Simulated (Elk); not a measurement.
# A metal with nuclear charge 22.69 (Ti–V)

The nuclei carry fractional charges, and the cell as many electrons: an alchemical model of alloying.

Elk 11.2.3 (with local patches), all-electron APW+lo, PBE, scalar-relativistic bands, R·Kmax = 7.5, lmax = 8, energies extrapolated to zero smearing, Fermi–Dirac smearing of 0.082 eV, spheres of 2.40 bohr, meshes bcc 17×17×17, fcc 17×17×17, hcp 16×16×9; all structures at 14.69 Å³/atom, hcp at c/a = 1.62. For eight real non-magnetic metals such differences agreed with a second LAPW code within 2 meV/atom on the same meshes, but the meshes themselves leave up to 10 meV/atom. N(EF) comes from the interpolated density of states. The volume was set, not relaxed.

| structure | E − E(bcc, no spin) (meV/atom) | N(EF), interpolated DOS (states/eV/atom) |
| --- | --- | --- |
| bcc | 0.0 | ? |
| fcc | 131.7 | 1.77 |
| hcp | 160.1 | ? |

Q: Fill in "N(EF), interpolated DOS (states/eV/atom)" for the row "hcp".

A: 1.96.

Q: What belongs in the row "bcc", column "N(EF), interpolated DOS (states/eV/atom)"?

A: 2.09.

Run times: 3 timed runs behind this took 11 to 28 s of wall time each, on one thread of Arm Neoverse V2. Launch command: `OMP_NUM_THREADS=1 elk`. The hosts were shared with other jobs, which can slow a run.
